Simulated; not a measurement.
Level of theory: DFT PBE, scalar-relativistic, plane waves, PAW. Settings: cutoff 420 eV, Γ-centred meshes spaced at most about 0.3 Å⁻¹, and about 0.25 Å⁻¹ or finer for metals (2π included), Gaussian smearing. No spin polarisation.

Temperature and zero-point effects are left out.

Question: Which of these relaxed structures of Cu₄Sn is the lowest in energy?
A. Space group Pm-3m (No. 221), cubic, a = 4.809 Å. Cu on a site of symmetry 4/mmm has 2 Sn at 2.40 Å and 12 Cu at 3.40 Å; Cu on a site of symmetry m-3m is surrounded by 12 Cu at 3.40 Å; Sn has 6 Cu at 2.40 Å.
B. Space group P6_3/mmc (No. 194), hexagonal, a = 2.938 Å, c = 20.300 Å. Cu on its first site is surrounded by 3 Cu at 2.52 Å, 3 Sn at 2.83 Å and 6 Cu at 2.94 Å; Cu on its second site has 6 Cu at 2.52–2.53 Å and 6 Cu at 2.94 Å; around Sn lie 6 Cu at 2.83 Å and 6 Sn at 2.94 Å.
C. Space group I4/m (No. 87), tetragonal, a = 6.069 Å, c = 3.813 Å. Cu has 9 Cu at 2.58–2.80 Å and 3 Sn at 2.70–2.75 Å; Sn is surrounded by 12 Cu at 2.70–2.75 Å.
D. Space group Im-3m (No. 229), cubic, a = 5.785 Å. Around Cu lie 2 Sn at 2.50 Å and 6 Cu at 2.89 Å; Sn is surrounded by 8 Cu at 2.50 Å.

Answer: C. The next of these, B, lies 258 meV/atom higher. Counting all near atoms (those within 1.25 times the shortest distance at each site; a plus sign parts nearer from farther groups; a slash parts the counts of unlike sites): C has Cu 12, Sn 12; B has Cu 3+9/6+6, Sn 12; D has Cu 2+6, Sn 8; A has Cu 2/12+8, Sn 6. All come from invented guesses. Shaken at random and relaxed again, C came back. Even the lowest of the cells shown lies +0.03 eV/atom against the elements.

Cells without such a test can be saddle points. Some types were kept out of the candidates beforehand, so the set may lack a known form.
